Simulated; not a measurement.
# HfTe2 (P-3m1): phonon calculation by linear response, by script

What are the phonon frequencies of HfTe2 (P-3m1)? Aim: a phonon calculation by linear response, for HfTe2 (P-3m1), run from a script.

Program: an electronic-structure code through its Python package. Level of theory: DFT PBEsol, plane waves, PAW. These are calculated values, not measurements.

**1. The system**

The structure is trigonal, space group P-3m1 (No. 164). The conventional cell has a = 3.992 Å, b = 3.992 Å, c = 7.032 Å, α = 90.00°, β = 90.00°, γ = 120.00°. Around Hf (site symmetry -3m) lie 6 Te at 2.89 Å. Te (site symmetry 3m) has 3 Hf at 2.89 Å as nearest neighbours.

No structure file is read: the coordinates are typed or built in the script.

**2. The code**

Input file hfte2.py:

```python
'''DFPT phonons of HfTe2.'''

from pathlib import Path

import dft as az
import numpy as np


def main() -> None:
    system = (
        az.Lattice.of([3.99240015, 0.0, 0.0], [-1.99620008, 3.45751995, 0.0], [0.0, 0.0, 7.03236271])
        .atom('Hf', [0.0, 0.0, 0.0])
        .atom('Te', [1 / 3, 2 / 3, 0.24730065])
        .atom('Te', [2 / 3, 1 / 3, 0.75269935])
    )

    setup = (
        system.calculation()
        .functional(az.Functional.PBESOL)
        .occupations('fermi_dirac', width=0.01)
        .mixing('anderson', beta=0.2)
        .scf(extra_bands=4)
        .kpoints(10, 10, 6)
        .phonons('dfpt')
    )
    res = setup.run(threads=1, runs_dir='runs')
    ph = res.phonons

    print('Gamma modes (1/cm):', ' '.join(f'{w:.1f}' for w in ph.gamma_omega_inv_cm))
    print('in meV:', ' '.join(f'{w * 0.1239842:.2f}' for w in ph.gamma_omega_inv_cm))


if __name__ == '__main__':
    main()
```

**3. Running it**

On the command line:

```
$ python hfte2.py
```

Standard output:

```text
DeckWarning: basis.ecutwfc = 420 eV, auto-derived from the records' recommended cutoffs: set by Hf (normal level)
Gamma modes (1/cm): 0.0 0.0 0.0 92.2 92.2 99.6 99.6 136.3 169.1
in meV: 0.00 0.00 0.00 11.43 11.43 12.35 12.35 16.90 20.96
```

(Warnings from the package without file and line.)

Wall time 2.2 min (1 thread of Intel Xeon 6975P-C (Granite Rapids), shared host); peak memory 2 GiB.

Lines on the test bed's own set-up are left out of the output.

**4. Size and end state of the run**

From the engine's report, whether the script printed it or not:

```tsv
item	value
SCF cycles in all	13
k-points solved	172
plane waves	1943
bands	33
valence electrons	58
free energy (eV)	-29403.41895
Fermi level (eV)	10.014
lowest empty less highest filled level on the mesh, by band count (eV)	-0.425
```

**5. The modes**

Frequencies in cm⁻¹ (negative: imaginary):

| q | frequencies |
| --- | --- |
| 0.000 0.000 0.000 | 0 0 0 92 92 100 100 136 169 |

**6. Results**

| quantity | value |
| --- | --- |
| free energy | -29403.4190 eV (-9801.1397 eV/atom) |
| gap on the mesh | none |
| highest frequency | 169 cm⁻¹ |
| imaginary modes at these points | none |

In words: All modes computed here are real. Only Γ is listed, so instabilities elsewhere in the zone are not shown. The highest lies at 169 cm⁻¹ (5.1 THz). Filled and empty levels meet on the mesh: no gap at this level. The cell isn't relaxed first, so the values belong to this volume. Spin-orbit coupling, which matters for elements this heavy, is left out. The structure comes from a database of computed cells and needn't be a stable or known phase. The structure is taken as given; imaginary modes can come from an unrelaxed or unstable start. Phonons of metals also depend on mesh and smearing.
